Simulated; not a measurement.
# Two states of FeF$_{2}$

```
Fe F
1.0
     4.92877    0.00000    0.00000
     0.00000    4.92877    0.00000
     0.00000    0.00000    3.23994
Fe F
2 4
Direct
  0.00000 0.00000 0.00000
  0.50000 0.50000 0.50000
  0.30400 0.30400 0.00000
  0.69600 0.69600 0.00000
  0.80400 0.19600 0.50000
  0.19600 0.80400 0.50000
```

The numbers come from plane-wave PAW DFT: PBE, with U_eff = 1.83 eV on Fe d (all-electron-ortho-atomic projectors), 420 eV, 4×4×6 (shifted by 0.5, 0.5, 0.5 steps) k points, gaussian occupations (width 0.0105 eV). Nothing was relaxed.

State A: Fe1 down, Fe2 up (collinear spin). State B: Fe1 up, Fe2 up (collinear spin).

**Question.** Which state is lower, and how do they differ?

**Answer.** State A is lower by 9.3 meV an atom at zero smearing.

```tsv
state	free energy (meV/atom)	largest moment in a small sphere (μB)	net moment (μB/cell)	gap on mesh (eV)	pressure (GPa)	largest force (eV/Å)
A	0.0	3.46	0.00	1.92	-2.1	0.31
B	9.3	3.48	8.00	1.79	-1.7	0.29
```

Origin: a known structure type with other elements, at an estimated volume, so it need not be a known compound. Caveats: gaps of Fe, Co and Ni magnets come out low on these datasets; an odd or shifted mesh can miss the band edges, so this level's true gap may be smaller.

Of two timed runs behind this (inputs of 6 atoms), the shorter needed 38 s of wall time and the longer 80 s, on one thread (processor not recorded). The program was a development build.
